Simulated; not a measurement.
## A trial form of BiPO

Theory: DFT PBE+D3(BJ), scalar-relativistic, plane waves, PAW. Cutoff 420 eV, Gaussian smearing, Γ-centred meshes. Cell and atoms relax first on a coarse mesh and then on a finer one. In between, the cell is made exact in the group found at 0.06 Å. In metals the finer mesh still leaves noise of several meV/atom or more. The steps can't lower the symmetry of their start. No spin polarisation.

The cell of BiPO is invented: close-packed anion layers stacked AB, with sites between them filled layer by layer (P3m1, No. 156) (elements of the layers in order: P O). Its size is a rough estimate.

```cif
data_structure
_symmetry_space_group_name_H-M 'P 1'
_symmetry_Int_Tables_number 1
_cell_length_a 3.1900
_cell_length_b 3.1900
_cell_length_c 5.5904
_cell_angle_alpha 90.000
_cell_angle_beta 90.000
_cell_angle_gamma 120.000
_cell_volume 49.27
loop_
_atom_site_label
_atom_site_type_symbol
_atom_site_fract_x
_atom_site_fract_y
_atom_site_fract_z
_atom_site_occupancy
Bi1 Bi 0.66667 0.33333 0.65555 1
P1 P 0.00000 0.00000 0.00000 1
O1 O 0.33333 0.66667 0.42051 1
```

Formation energies are uncorrected and refer to the elements' standard structures at the same level (O₂ as a molecule). The references include black phosphorus.

Problem. Describe the relaxed structure.

Solution. The symmetry stays P3m1 (No. 156). The volume per atom grows by 19.8 %, from 16.4 to 19.7 Å³. The shortest distance goes from 2.26 Å (Bi–O) to 2.29 Å (Bi–O). The energy falls by about 0.21 eV/atom (the start's value is from the coarse mesh). Conventional cell: a = 3.424 Å, c = 5.815 Å. Around Bi lie 3 O at 2.29 Å and 3 P at 3.03 Å; P is surrounded by 3 Bi at 3.03 Å, 3 O at 3.08 Å and 6 P at 3.42 Å; O is surrounded by 3 Bi at 2.29 Å and 3 P at 3.08 Å.

```xyz
3
Lattice="3.4236 0.0000 0.0000 -1.7118 2.9650 0.0000 0.0000 0.0000 5.8154" Properties=species:S:1:pos:R:3 pbc="T T T"
Bi    1.7118    0.9883    3.6464
P     0.0000    0.0000    0.1257
O     0.0000    1.9766    2.4856
```

Problem. Give its energy and gap.

Solution.

- Energy over the elements: +0.16 eV/atom
- Gap on the 15×15×8 mesh of the 3-atom cell: 0 eV (a metal)

It can't be a ground state, since the elements alone are lower.

The last run used Gaussian smearing of 0.10 eV. Spin–orbit coupling, which can matter for Bi, is left out. Symmetry constrained the relaxation, so the result can be a saddle point. In all, the 3 runs took 110 s on 1 thread of Intel(R) Xeon(R) 6975P-C (Granite Rapids) (shared host).
